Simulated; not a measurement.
An input:

```yaml
crystal:
  lattice:
    - [3.122736542, 0.0, 0.0]
    - [-1.561368271, 2.7043691747, 0.0]
    - [0.0, 0.0, 10.3202848961]
  atoms:
    - { symbol: Ge, position: [1.0, 1.0, 0.0] }
    - { symbol: Ge, position: [1.0, 1.0, 0.5] }
    - { symbol: Ge, position: [0.3333333333, 0.6666666667, 0.25] }
    - { symbol: Ge, position: [0.6666666667, 0.3333333333, 0.75] }
hamiltonian:
  xc: blyp
  pseudopotentials:
    kind: paw
    paw:
      Ge: "pseudopotentials/Ge.paw"
basis:
  ecutwfc: 420
  fft_grid_basis: typed
kpoints:
  mp_grid: { grid: [15, 15, 4], shift: [0, 0, 0] }
magnetization:
  spin_polarized: false
scf:
  occupations: { method: fermi_dirac, width: 0.1 }
output:
  write_density: true
  write_potential: true
  elf: true
  volumetric_format: npy
```

and its output:

```
Engine: dft, x86_64-unknown-linux-gnu
Pseudopotentials: kind: paw
Pseudopotential: Ge, paw, valence charge 14, recommended cutoff 420 eV (normal) 
Functional definition: BLYP
  parameter beta = 0.0042
  parameter a = 0.04918
  parameter b = 0.132
  parameter c = 0.2533
  parameter d = 0.349
  exchange = b88_x(beta = beta)
  correlation = lyp_c(a = a, b = b, c = c, d = d)
Crystal: 4 atoms, lattice volume = 87.155 Å³
Basis set: ecut = 420 eV, 1679 PW (Γ), exchange–correlation on 48×48×144 points (8 copies of the dense FFT grid, shifted against one another)
Bands: 34, of which v1, the nominal top of the filled ones, is band 28 counted from 1 (27 counted from 0)
Symmetry: 24 space group operations
Space group: P63/mmc (ITA 194), of the structure as read, at distance tolerance 4.4e-5 Å
k-points: 81 of 900
Non-local potential: Ge, projectors of the file, l = 0: 2, l = 1: 2, l = 2: 3, l = 3: 1
PAW form: soft (Blöchl's): semilocal exchange-correlation on the pseudo side does not see the compensation charge
PAW frozen core: Ge, regenerated for the run's functional, and the local potential with it (the file was generated under x = pbe(κ = 0.804, μ = 0.2195149727645171), c = pbe(β = 0.06672455060314922))
PAW one-centre angular grid: Ge, 590 points (default); XC on 64 Gauss nodes
Initial density: superposition of atomic densities (neutral atoms: chi_scale 0, normalization atom), corrected by the library's trained network
Initial wavefunctions: pseudopotential atomic-orbital guess
Functional: x = b88, c = lyp
SCF iter   1: F=—  HF=-17218.904667 eV  |F-HF|=—  |Δ(HF+E_count)|=         —  Δρ=7.92e-3  dr2=4.92e-2  ethr=1.77e-3  ⟨swp⟩=5.5  Hψ=9680  notcnv=0
SCF iter   2: F=—  HF=-17218.894678 eV  |F-HF|=—  |Δ(HF+E_count)|=   9.99e-3  Δρ=5.27e-3  dr2=2.33e-2  ethr=8.79e-5  ⟨swp⟩=1.0  Hψ=3402  notcnv=0
SCF iter   3: F=—  HF=-17218.889905 eV  |F-HF|=—  |Δ(HF+E_count)|=   4.77e-3  Δρ=1.48e-3  dr2=1.06e-3  ethr=4.16e-5  ⟨swp⟩=3.0  Hψ=5202  notcnv=0
SCF iter   4: F=—  HF=-17218.889214 eV  |F-HF|=—  |Δ(HF+E_count)|=   6.91e-4  Δρ=8.36e-4  dr2=3.10e-4  ethr=1.90e-6  ⟨swp⟩=2.0  Hψ=4447  notcnv=0
SCF iter   5: F=—  HF=-17218.889312 eV  |F-HF|=—  |Δ(HF+E_count)|=   9.79e-5  Δρ=3.80e-4  dr2=5.51e-5  ethr=5.54e-7  ⟨swp⟩=2.0  Hψ=5001  notcnv=0
SCF iter   6: F=—  HF=-17218.889245 eV  |F-HF|=—  |Δ(HF+E_count)|=   6.64e-5  Δρ=1.11e-4  dr2=6.01e-6  ethr=9.84e-8  ⟨swp⟩=2.0  Hψ=4918  notcnv=0
SCF iter   7: F=—  HF=-17218.889265 eV  |F-HF|=—  |Δ(HF+E_count)|=   1.97e-5  Δρ=2.95e-5  dr2=5.65e-7  ethr=1.07e-8  ⟨swp⟩=2.0  Hψ=4991  notcnv=0
SCF iter   8: F=-17218.889264 eV  HF=-17218.889264 eV  |F-HF|=4.07e-8  |Δ(HF+E_count)|=   6.36e-7  Δρ=6.03e-6  dr2=3.07e-8  ethr=1.79e-10  ⟨swp⟩=4.7  Hψ=9006  notcnv=0
SCF 1 converged in 8 iterations: F = -17218.889264 eV  dr2 = 3.07e-8
SCF converged after 8 iterations
Free energy (F): -17218.889264 eV
Harris-Foulkes:  -17218.889264 eV  (|F-HF|=4.07e-8)
Internal energy: -17218.829490 eV  (E = F + TS)
E sigma→0 (E₀):  -17218.859377 eV
Entropy (-TS):   -0.059774 eV (-14.944 meV/atom)
Fermi energy:    9.561838 eV
--- Per-component energies (eV) ---
  E_band       = -538.223966
  E_kinetic    = 438.185638
  E_local      = -8959.951202  (includes V_loc(G=0)·N_el)
  E_nonlocal   = 1638.126809
  E_hartree    = 3903.178443
  E_xc         = -295.661323
  E_vxc        = -247.688308  (∫ρ·V_xc dr)
  E_paw        = -8106.230746  (= ΣΔE_a)
  E_vpaw       = -1213.255452  (= ΣTr[D̂ρ^β])
  E_aug_tail   = 0.001028  (compensation charges beyond the density's cutoff)
  E_ewald      = -5836.920811
  E_core_change = 0.442673  (= ΣΔE_core)
  E_smearing   = -0.059774  (= −TS)
  E_closure    = -0.000000  (closes the sum)
  Σ components = -17218.889264   (vs F -17218.889264, Δ=0.00e0)
--- Band table (eV; the first three rows and the last of 81) ---
  k-point 0: bands = ["-15.2754", "-15.2747", "-15.2720", "-15.2720", "-15.2685", "-15.2685", "-15.2628", "-15.2628", "-15.2609", "-15.2606", "-15.2538", "-15.2538", "-15.2391", "-15.2391", "-15.2347", "-15.2347", "-15.2170", "-15.2170", "-15.2070", "-15.2070", "-2.5497", "-1.2283", "-1.2133", "1.5981", "4.9067", "10.3252", "10.3277", "15.3397", "15.3397", "15.9927", "15.9927", "16.1030", "16.1030", "16.7878"]
  k-point 1: bands = ["-15.2753", "-15.2748", "-15.2715", "-15.2715", "-15.2691", "-15.2691", "-15.2615", "-15.2615", "-15.2609", "-15.2606", "-15.2553", "-15.2553", "-15.2385", "-15.2385", "-15.2354", "-15.2354", "-15.2152", "-15.2152", "-15.2082", "-15.2082", "-2.4657", "-1.7975", "-0.4973", "1.1688", "5.5023", "8.4824", "12.2880", "15.3896", "15.3896", "15.7587", "15.7587", "15.9931", "16.3610", "16.3610"]
  k-point 2: bands = ["-15.2750", "-15.2750", "-15.2704", "-15.2704", "-15.2704", "-15.2704", "-15.2607", "-15.2607", "-15.2585", "-15.2585", "-15.2585", "-15.2585", "-15.2371", "-15.2371", "-15.2371", "-15.2371", "-15.2114", "-15.2114", "-15.2114", "-15.2114", "-2.2142", "-2.2142", "0.3375", "0.3375", "6.8299", "6.8299", "14.2631", "14.2631", "15.5343", "15.5343", "15.5343", "15.5343", "16.6465", "16.6465"]
  k-point 80: bands = ["-15.2782", "-15.2782", "-15.2669", "-15.2669", "-15.2485", "-15.2485", "-15.2435", "-15.2435", "-15.2416", "-15.2416", "-15.2405", "-15.2405", "-15.2251", "-15.2251", "-15.2236", "-15.2236", "-15.2088", "-15.2088", "-15.2077", "-15.2077", "3.0716", "3.0716", "3.0777", "3.0777", "6.5229", "6.5229", "7.5167", "7.5167", "8.3026", "8.3026", "8.4837", "8.4837", "12.5839", "12.5839"]
```

Cost: the run behind this (4 atoms in its input) took 2.2 s (wall time) on 2 threads (processor not recorded). The program was a development build.
